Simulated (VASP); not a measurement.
Crystal: Ga2SnO.

```xyz
4
Lattice="3.1441 0.0000 0.0000 -1.5720 2.7228 0.0000 0.0000 0.0000 8.2354" Properties=species:S:1:pos:R:3 pbc="T T T"
Ga    0.0000    0.0000    5.5914
Ga    0.0000    0.0000    2.6440
Sn    0.0000    0.0000    0.0000
O     0.0000    1.8152    4.1177
```

The cell was built by a generator and needn't be a form met in nature.

| Property | Result |
| --- | --- |
| Program | VASP 6.6.1 |
| Task | relaxation of cell and atoms |
| Functional | PBE |
| Potentials or basis | VASP PAW PBE potentials, release 64 (Ga_d, Sn_d, O) |
| Cutoff | 520 eV |
| k mesh | 6 × 6 × 2 |
| Occupations | gaussian, width 0.15 eV |
| Spin | no spin polarisation |

At the start: pressure 3.6 GPa; volume 17.63 Å³/atom.

Q: Where does the relaxation end?

A: Over 11 steps the energy falls by 104.8 meV/atom and the volume is 18.73 Å³/atom (+6.2 %); space group P-6m2 (No. 187, to 0.05 Å).

The path:
```
step  energy change (eV)  largest force (eV/Å)  pressure (GPa)  volume (Å³)
   1              0.0000                1.7367            3.65        70.50
   2             -0.3827                0.6039           -0.52        74.48
   3             -0.3894                0.5245           -0.78        75.35
   4             -0.3894                0.6108           -0.34        75.08
   5             -0.3896                0.5248           -1.33        75.19
   6             -0.4117                0.0221            1.02        73.88
   7             -0.4123                0.1356            0.25        74.06
   8             -0.4121                0.0239            1.81        73.96
   9             -0.4123                0.1224            0.76        74.02
  10             -0.4122                0.0380            0.93        74.00
  11             -0.4191                0.0335            0.07        74.91
```

Final structure:
```
Ga Sn O
1.0
     3.11287    0.00000    0.00000
    -1.55643    2.69582    0.00000
     0.00000    0.00000    8.92614
Ga Sn O
2 1 1
Cartesian
  3.1129 0.0000 5.9137
  0.0000 0.0000 3.0124
  -1.5564 2.6958 0.0000
  0.0000 1.7972 4.4631
```

Caveat: the k mesh is coarse (spacing up to 0.38 Å⁻¹), so the values aren't converged.

Time and hardware: the PBE cell relaxation behind this (4 atoms in its input) took 61 s (wall time) on one MPI rank of Intel Xeon Platinum 8488C (Sapphire Rapids). The command was `mpirun -np 1 vasp_std > vasp.out`. The host was shared, so the time is rough.
